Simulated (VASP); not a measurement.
# CoSi8H (an interface model) in VASP: work function with PBE

Aim: the work function of CoSi8H (an interface model) with PBE.

All numbers are computed with VASP 6.6.1; they aren't measurements. Logs are shortened: lines on timing, memory, paths and dates and some standing lists are left out, and cuts for length are marked.

## Step 1: The crystal as given

The cell holds a interface, 10 atoms: a = 3.867 Å, b = 3.867 Å, c = 24.310 Å, α = 90.00°, β = 90.00°, γ = 120.00°.

The cell was built by a generator and needn't be a form met in nature.

## Step 2: Work function, PBE

Contents of INCAR:

```
SYSTEM = CoSi8H
  PREC = Accurate
  ENCUT = 520
  EDIFF = 1E-7
  ISMEAR = 1
  SIGMA = 0.1
  LREAL = .FALSE.
  LASPH = .TRUE.
  NELM = 120
  ALGO = Normal
  ISIF = 2
  LWAVE = .FALSE.
  LCHARG = .TRUE.
  LDIPOL = .TRUE.
  IDIPOL = 3
  DIPOL = 0.5 0.5 0.514
  GGA = PE
  LVHAR = .TRUE.
  LVACPOTAV = .TRUE.
  KPAR = 4
```

Contents of KPOINTS:

```
regular mesh
0
G
  10 10 1
  0 0 0
```

Contents of POSCAR:

```
CoSi8H                                  
1.0
    3.8668983000      0.0000000000      0.0000000000
   -1.9334491000      3.3488322000      0.0000000000
    0.0000000000      0.0000000000     24.3101565600
  Si              Co              H             
     8     1     1
Direct
     0.0000000000000000    0.0000000000000000    0.3092798807937813
     0.6666669999999968    0.3333330000000032    0.3406713684272019
     0.6666669999999968    0.3333330000000032    0.4380352499231056
     0.3333330000000032    0.6666669999999968    0.4705622910449808
     0.3333330000000032    0.6666669999999968    0.5681286605127954
     0.0000000000000000    0.0000000000000000    0.5998493381508677
     0.0000000000000000    0.0000000000000000    0.6981396876593076
     0.3333330000000032    0.6666669999999968    0.7443174692474979
     0.6666669999999968    0.3333330000000032    0.7248087507595486
     0.0000000000000000    0.0000000000000000    0.2473975034809096
```

Potentials or basis: VASP PAW PBE potentials, release 64 (Si, Co, H).

The run is started by

```console
$ cat potpaw_PBE.64/Si/POTCAR potpaw_PBE.64/Co/POTCAR potpaw_PBE.64/H/POTCAR > POTCAR
$ mpirun -np 4 vasp_std > vasp.out
```

OUTCAR:

```text
SYSTEM = CoSi8H
   PREC = Accurate
   ENCUT = 520
   EDIFF = 1E-7
   ISMEAR = 1
   LREAL = .FALSE.
   LASPH = .TRUE.
   NELM = 120
   ISIF = 2
   GGA = PE

 ion  position               nearest neighbor table
   1  0.000  0.000  0.309-  10 1.50   2 2.36   2 2.36   2 2.36
   2  0.667  0.333  0.341-   1 2.36   1 2.36   1 2.36   3 2.37
   3  0.667  0.333  0.438-   2 2.37   4 2.37   4 2.37   4 2.37
   4  0.333  0.667  0.471-   3 2.37   3 2.37   3 2.37   5 2.37
   5  0.333  0.667  0.568-   6 2.36   6 2.36   6 2.36   4 2.37
   6  0.000  0.000  0.600-   5 2.36   5 2.36   5 2.36   7 2.39
   7  0.000  0.000  0.698-   9 2.32   9 2.32   9 2.32   6 2.39   8 2.50   8 2.50   8 2.50
   8  0.333  0.667  0.744-   9 2.28   9 2.28   9 2.28   7 2.50   7 2.50   7 2.50
   9  0.667  0.333  0.725-   8 2.28   8 2.28   8 2.28   7 2.32   7 2.32   7 2.32
  10  0.000  0.000  0.247-   1 1.50

  LATTYP: Found a hexagonal cell.
 ALAT       =     3.8668983000
 C/A-ratio  =     6.2867328474

  Lattice vectors:

 A1 = (   3.8668983000,   0.0000000000,   0.0000000000)
 A2 = (  -1.9334491000,   3.3488322000,   0.0000000000)
 A3 = (   0.0000000000,   0.0000000000,  24.3101565600)

Analysis of symmetry for initial positions (statically):
=====================================================================
 Subroutine PRICEL returns:
 Original cell was already a primitive cell.

 Routine SETGRP: Setting up the symmetry group for a
 hexagonal supercell.

 Subroutine GETGRP returns: Found  6 space group operations
 (whereof  6 operations were pure point group operations)
 out of a pool of 24 trial point group operations.

The static configuration has the point symmetry C_3v.

Analysis of symmetry for dynamics (positions and initial velocities):
=====================================================================
 Subroutine PRICEL returns:
 Original cell was already a primitive cell.

 Routine SETGRP: Setting up the symmetry group for a
 hexagonal supercell.

 Subroutine GETGRP returns: Found  6 space group operations
 (whereof  6 operations were pure point group operations)
 out of a pool of 24 trial point group operations.

The dynamic configuration has the point symmetry C_3v.

 Subroutine INISYM returns: Found  6 space group operations
 (whereof  6 operations are pure point group operations),
 and found     1 'primitive' translations

----------------------------------------------------------------------------------------

                                     Primitive cell

  volume of cell :     314.8066

  direct lattice vectors                    reciprocal lattice vectors
     3.866898300  0.000000000  0.000000000     0.258605198  0.149305775  0.000000000
    -1.933449100  3.348832200  0.000000000     0.000000000  0.298611558  0.000000000
     0.000000000  0.000000000 24.310156560     0.000000000  0.000000000  0.041135070

  length of vectors
     3.866898300  3.866898308 24.310156560     0.298611558  0.298611558  0.041135070

  position of ions in fractional coordinates (direct lattice)
     0.000000000  0.000000000  0.309279881
     0.666667000  0.333333000  0.340671368
     0.666667000  0.333333000  0.438035250
     0.333333000  0.666667000  0.470562291
     0.333333000  0.666667000  0.568128661
     0.000000000  0.000000000  0.599849338
     0.000000000  0.000000000  0.698139688
     0.333333000  0.666667000  0.744317469
     0.666667000  0.333333000  0.724808751
     0.000000000  0.000000000  0.247397503

  ion indices of the primitive-cell ions
   primitive index   ion index
                 1           1
                 2           2
                 3           3
                 4           4
                 5           5
                 6           6
                 7           7
                 8           8
                 9           9
                10          10

----------------------------------------------------------------------------------------

 KPOINTS: regular mesh

Automatic generation of k-mesh.
 Grid dimensions read from file:
 generate k-points for:   10   10    1

 Generating k-lattice:

  Cartesian coordinates                     Fractional coordinates (reciprocal lattice)
     0.025860520  0.014930578  0.000000000     0.100000000  0.000000000  0.000000000
     0.000000000  0.029861156  0.000000000     0.000000000  0.100000000  0.000000000
     0.000000000  0.000000000  0.041135070     0.000000000  0.000000000  1.000000000

  Length of vectors
     0.029861156  0.029861156  0.041135070

  Shift w.r.t. Gamma in fractional coordinates (k-lattice)
     0.000000000  0.000000000  0.000000000

 Subroutine IBZKPT returns following result:
 ===========================================

 Found     14 irreducible k-points:

 Following reciprocal coordinates:
            Coordinates               Weight
  0.000000  0.000000  0.000000      1.000000
  0.100000 -0.000000  0.000000      6.000000
  0.200000 -0.000000  0.000000      6.000000
  0.300000  0.000000  0.000000      6.000000
  0.400000 -0.000000  0.000000      6.000000
  0.500000  0.000000  0.000000      3.000000
  0.100000  0.100000  0.000000      6.000000
  0.200000  0.100000  0.000000     12.000000
  0.300000  0.100000  0.000000     12.000000
  0.400000  0.100000  0.000000     12.000000
  0.200000  0.200000  0.000000      6.000000
  0.300000  0.200000  0.000000     12.000000
  0.400000  0.200000  0.000000      6.000000
  0.300000  0.300000  0.000000      6.000000
   k-points           NKPTS =     14   k-points in BZ     NKDIM =     14   number of bands    NBANDS=     27
   number of dos      NEDOS =    301   number of ions     NIONS =     10
   total plane-waves  NPLWV = 172800
   dimension x,y,z NGX =    30 NGY =   30 NGZ =  192
   dimension x,y,z NGXF=    60 NGYF=   60 NGZF=  384
   ions per type =               8   1   1
   NGX,Y,Z   is equivalent  to a cutoff of  12.90, 12.90, 13.13 a.u.
   NGXF,Y,Z  is equivalent  to a cutoff of  25.80, 25.80, 26.26 a.u.
 SYSTEM =  CoSi8H
   PREC   = accura    normal or accurate (medium, high low for compatibility)
   ISTART =      0    job   : 0-new  1-cont  2-samecut
   ICHARG =      2    charge: 1-file 2-atom 10-const
   ISPIN  =      1    spin polarized calculation?
   LNONCOLLINEAR =      F non collinear calculations
   LSORBIT =      F    spin-orbit coupling
   LASPH  =      T    aspherical Exc in radial PAW
   ENCUT  =  520.0 eV  38.22 Ry    6.18 a.u.   7.19  7.19 45.20*2*pi/ulx,y,z
   NELM   =    120;   NELMIN=  2; NELMDL= -5     # of ELM steps
   EDIFF  = 0.1E-06   stopping-criterion for ELM
   LREAL  =      F    real-space projection
   EDIFFG = 0.1E-05   stopping-criterion for IOM
   NSW    =      0    number of steps for IOM
   IBRION =     -1    ionic relax: 0-MD 1-quasi-New 2-CG
   NFREE  =      0    steps in history (QN), initial steepest desc. (CG)
   ISIF   =      2    stress and relaxation
   ISYM   =      2    0-nonsym 1-usesym 2-fastsym
   POTIM  = 0.5000    time-step for ionic-motion
   TEBEG  =    0.0;   TEEND  =   0.0 temperature during run
   PSTRESS=    0.0 pullay stress
   NELECT =      42.0000    total number of electrons
   NUPDOWN=      -1.0000    fix difference up-down
   EMIN   =  10.00;   EMAX   =-10.00  energy-range for DOS
   EFERMI =   0.00;   METHOD = LEGACY
   ISMEAR =     1;   SIGMA  =   0.10  broadening in eV -4-tet -1-fermi 0-gaus
   EFERMI_NEDOS =   21; number of points for ismear=-14 and -15
   IALGO  =     38    algorithm
   IMIX   =      4    mixing-type and parameters
     AMIX     =   0.40;   BMIX     =  1.00
     AMIX_MAG =   1.60;   BMIX_MAG =  1.00
  volume/ion in A,a.u.               =      31.48       212.44
  Fermi-wavevector in a.u.,A,eV,Ry     =   0.836521  1.580795  9.520904  0.699767
  Thomas-Fermi vector in A             =   1.950259
   LORBIT       =      0    0 simple, 1 ext, 2 COOP (PROOUT), +10 PAW based schemes
   GGA     = PE    functional components
   LHFCALC =     F    Hartree Fock is set to
   AEXX    =    0.0000 exact exchange contribution
   IVDW    =     0    specifies the selected vdW correction
   LEPSILON=     F    determine dielectric tensor
   LRPA    =     F    only Hartree local field effects (RPA)
 non-spin polarized calculation
 Methfessel and Paxton  Order N= 1 SIGMA  =   0.10
  energy-cutoff  :      520.00
  volume of cell :      314.81
 maximum number of plane-waves:      8528
 NGX is ok and might be reduce to    30
   NGX = 15   NGY = 15   NGZ = 91

 dipolmoment           0.000000      0.000000     -0.208318 electrons x Angstroem

 number of electron      42.0000000 magnetization

 dipolmoment           0.000000      0.000000      0.038644 electrons x Angstroem

 Free energy of the ion-electron system (eV)
  ---------------------------------------------------
  ext. energy  EPLUGINS =         0.00000000
  ---------------------------------------------------
  free energy    TOTEN  =       -53.15110587 eV

  energy without entropy =      -53.14437259  energy(sigma->0) =      -53.14886144

 E-fermi :   1.2997     XC(G=0):  -5.9032

 val. band max:        1.2873035752   @ k =   0.3000   0.1000   0.0000
 cond. band min:       1.3094303098   @ k =   0.2000   0.2000   0.0000
 fundamental gap:      0.0221267345
 Fermi energy:         1.2997131739

 k-point     1 :       0.0000    0.0000    0.0000
  band No.  band energies     occupation
      1     -10.6502      2.00000
      2     -10.3515      2.00000
      3      -9.7336      2.00000
      4      -8.9322      2.00000
      5      -5.5516      2.00000
      6      -4.5208      2.00000
[... 19 lines left out ...]
     26       3.8513      0.00000
     27       3.9760      0.00000
[... 361 lines left out ...]
 k-point    14 :       0.3000    0.3000    0.0000
  band No.  band energies     occupation
      1      -7.9405      2.00000
      2      -7.7322      2.00000
      3      -7.3910      2.00000
      4      -6.9274      2.00000
      5      -6.7319      2.00000
      6      -5.9935      2.00000
[... 19 lines left out ...]
     26       4.1328      0.00000
     27       4.9815      0.00000

------------------------ aborting loop because EDIFF is reached ----------------------------------------

  FORCE on cell =-STRESS in cart. coord.  units (eV):
  Direction    XX          YY          ZZ          XY          YZ          ZX
  --------------------------------------------------------------------------------------
  -------------------------------------------------------------------------------------
  Total       -0.4201123     -0.4201123     -0.2336921     -0.0000000      0.0000000     -0.0000000
  in kB       -2.1381201     -2.1381202     -1.1893530     -0.0000000      0.0000000     -0.0000000
  external PRESSURE =      -1.8218644 kB  Pullay stress =       0.0000000 kB

 VOLUME and BASIS-vectors are now :
 -----------------------------------------------------------------------------
  energy-cutoff  :      520.00
  volume of cell :      314.81
      direct lattice vectors                 reciprocal lattice vectors
     3.866898300  0.000000000  0.000000000     0.258605198  0.149305775  0.000000000
    -1.933449100  3.348832200  0.000000000     0.000000000  0.298611558  0.000000000
     0.000000000  0.000000000 24.310156560     0.000000000  0.000000000  0.041135070

 POSITION                                       TOTAL-FORCE (eV/Angst)
 -----------------------------------------------------------------------------------
      0.00000      0.00000      7.51864         0.000000     -0.000000      0.012379
      1.93345      1.11628      8.28177        -0.000000     -0.000000      0.003329
      1.93345      1.11628     10.64871         0.000000     -0.000000     -0.000457
     -0.00000      2.23256     11.43944        -0.000000     -0.000000      0.005518
     -0.00000      2.23256     13.81130        -0.000000     -0.000000     -0.004041
      0.00000      0.00000     14.58243        -0.000000      0.000000     -0.014478
      0.00000      0.00000     16.97189        -0.000000     -0.000000      0.002374
     -0.00000      2.23256     18.09447        -0.000000      0.000000     -0.011293
      1.93345      1.11628     17.62021         0.000000     -0.000000      0.002440
      0.00000      0.00000      6.01427         0.000000     -0.000000      0.004228
 -----------------------------------------------------------------------------------
    total drift:                               -0.000201      0.000116     -0.000047

  FREE ENERGIE OF THE ION-ELECTRON SYSTEM (eV)
  ---------------------------------------------------
  free  energy   TOTEN  =       -53.1511058719 eV

  energy  without entropy=      -53.1443725860  energy(sigma->0) =      -53.14886144

 vacuum level on the upper side and lower side of the slab         6.222         5.683
```

It took 1.7 min on 4 MPI ranks of Intel Xeon 6975P-C (Granite Rapids), shared host; peak memory 0.49 GiB.

Results:

```
Free energy                     : -53.1511 eV
Largest force                   : 0.014 eV/Å
Band gap on the k mesh          : none (metal or under the smearing width)
Work function of the upper face : 4.92 eV
Work function of the lower face : 4.38 eV
```

Forces on the atoms (eV/Å):
```
Si   0.000  0.000  0.012
Si   0.000  0.000  0.003
Si   0.000  0.000  0.000
Si   0.000  0.000  0.006
Si   0.000  0.000 -0.004
Si   0.000  0.000 -0.014
Si   0.000  0.000  0.002
Si   0.000  0.000 -0.011
Co   0.000  0.000  0.002
H    0.000  0.000  0.004
```

Levels at points of the mesh, in eV from the Fermi level:
```tsv
k point	band 17	band 18	band 19	band 20	band 21	band 22	band 23	band 24	band 25	band 26
(0.00, 0.00, 0.00)	-0.91	-0.46	-0.46	0.34	1.31	1.59	1.64	1.64	2.00	2.55
(0.50, 0.00, 0.00)	-2.03	-1.90	-1.64	-1.17	-0.84	0.08	0.72	1.31	1.48	1.65
```

Spin polarisation is off, so any magnetic state and its effect on volume and gap are missing.
